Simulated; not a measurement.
**LaN (zincblende): a single-point run**

The task is a single-point run on LaN (zincblende). The structure is shown as the input types it.

Method: DFT PBE, scalar-relativistic, plane waves, PAW.

2 further runs of the same task are left out: 2 set aside as unsound or not needed.

**1. The structure to begin with**

The structure is cubic, space group F-43m (No. 216). The conventional cell has a = 5.613 Å, b = 5.613 Å, c = 5.613 Å, α = 90.00°, β = 90.00°, γ = 90.00°. La (site symmetry -43m) is surrounded by 4 N at 2.43 Å. N (site symmetry -43m) has 4 La at 2.43 Å as nearest neighbours.

Structure file:

```
La N
1.0
     0.00000    2.80648    2.80648
     2.80648    0.00000    2.80648
     2.80648    2.80648    0.00000
La N
1 1
Direct
  0.00000 0.00000 0.00000
  0.25000 0.25000 0.25000
```

**2. Input and run**

The input, input.yaml:

```yaml
crystal:
  lattice:
    - [0.0, 2.8064815652, 2.8064815652]
    - [2.8064815652, 0.0, 2.8064815652]
    - [2.8064815652, 2.8064815652, 0.0]
  atoms:
    - { symbol: La, position: [0.0, 0.0, 0.0] }
    - { symbol: "N", position: [0.25, 0.25, 0.25] }
basis:
  ecutwfc: 420
  ecutrho_ratios: 4
kpoints:
  mp_grid: { grid: [8, 8, 8] }
hamiltonian:
  xc: pbe
scf:
  occupations: { method: gaussian, width: 0.05 }
  max_iter: 75
output:
  forces: true
  stress: true
```

The run is started by

```
dft run input.yaml --threads 4 --pin off --max-ram 6144MiB --backend cpu --events-out ev --progress --plain --runs-dir out
```

The log of the run:

```text
Error: YAML parse error: error: line 11 column 3: unknown field `ecutrho_ratios`, expected one of ecutwfc, ecutrho_ratio, smooth_cutoff_half_width, xc_grid, low_memory, fft_grid_basis, precision, gaussian, splines
  --> <input>:11:3
   |
 9 | basis:
10 |   ecutwfc: 420
11 |   ecutrho_ratios: 4
   |   ^ unknown field `ecutrho_ratios`, expected one of ecutwfc, ecutrho_ratio, smooth_cutoff_half_width, xc_grid, low_memory, fft_grid_basis, precision, gaussian, splines
12 | kpoints:
13 |   mp_grid: { grid: [8, 8, 8] }
   |
```

It took 0.04 s on 4 threads of Arm Neoverse N1, shared host; peak memory 0.02 GiB.

**3. Reading the log**

Nothing was computed: the input was turned down at the start. The line that matters: «line 11 column 3: unknown field `ecutrho_ratios`, expected one of ecutwfc, ecutrho_ratio, smooth_cutoff_half_width, xc_grid, low_memory, ...»

Look at the input: basis.ecutrho_ratios is 4. One keyword is written wrongly, so the input can't be read.

Fix: spell the key as the program lists it.

**4. Again, with the input mended**

Besides the cure, the input differs in scf.max_iter, output requests.

input.yaml: that of step 2 with these lines changed.

```diff
@@ -10,3 +10,3 @@
   ecutwfc: 420
-  ecutrho_ratios: 4
+  ecutrho_ratio: 4
 kpoints:
@@ -17,3 +17,2 @@
   occupations: { method: gaussian, width: 0.05 }
-  max_iter: 75
 output:
@@ -21 +20,2 @@
   stress: true
+  eigenvalues: true
```

The run is started by

```
dft run input.yaml --threads 4 --pin off --max-ram 6144MiB --backend cpu --events-out ev --progress --plain --runs-dir out
```

From the output:

```text
[...]
Basis set: ecut = 420 eV, 869 PW (Γ), exchange–correlation on 54×54×54 points (8 copies of the dense FFT grid, shifted against one another)
[...]
k-points: 29 of 512 (time reversal used)
[...]
SCF iter   1: F=—  HF=-6636.564440 eV  |F-HF|=—  |Δ(HF+E_count)|=         —  Δρ=3.86e-3  dr2=8.68e-3  ethr=1.77e-3  ⟨swp⟩=4.0  Hψ=1695  notcnv=0
preconditioner: auto → none  [insulator: Δε(μ)=1.199 eV  Ē_g=11.788 eV  σ=0.050 eV  W_gap=1.00  n_scr=14 (ndim 8)  ℏωp=20.9 eV  f_vac=0.000  D(μ)=0.00/eV (n_scr^D=0)  ε∞_Penn≈4.1]
SCF iter   2: F=—  HF=-6636.565870 eV  |F-HF|=—  |Δ(HF+E_count)|=   1.43e-3  Δρ=4.85e-3  dr2=1.16e-2  ethr=5.42e-5  ⟨swp⟩=2.5  Hψ=920  notcnv=0
[...]
SCF iter   5: F=—  HF=-6636.564121 eV  |F-HF|=—  |Δ(HF+E_count)|=   2.26e-5  Δρ=4.55e-5  dr2=4.71e-7  ethr=7.42e-8  ⟨swp⟩=2.9  Hψ=580  notcnv=0
SCF iter   6: F=-6636.564122 eV  HF=-6636.564122 eV  |F-HF|=4.25e-9  |Δ(HF+E_count)|=   8.00e-7  Δρ=8.30e-6  dr2=2.68e-8  ethr=6.25e-10  ⟨swp⟩=7.0  Hψ=1842  notcnv=0
[...]
SCF converged after 6 iterations
Free energy (F): -6636.564122 eV
[...]
E sigma→0 (E₀):  -6636.564122 eV
Fermi energy:    9.767309 eV
[...]
  P = ⅓ Tr σ = -0.0015 GPa (-0.015 kbar)
[...]
```

Run time: 1.1 s. Hardware: 4 threads of Arm Neoverse N1, shared host; peak memory 0.32 GiB.

**5. What came out**

```
                           quantity                    value
                          first try                  refused
                              cause           a misspelt key
                         second try  converged, 6 SCF cycles
energy (zero set by the potentials)            -6636.5641 eV
                           pressure                 0.00 GPa
                    gap on the mesh                  1.17 eV
                      largest force               0.000 eV/Å
```

The mended input goes through in 6 SCF cycles. The gap of the reference lacks spin-orbit coupling, though the cell holds La.

The gaps are Kohn-Sham values of a semilocal functional, not quasiparticle or optical gaps. Such gaps usually fall short of the measured ones.
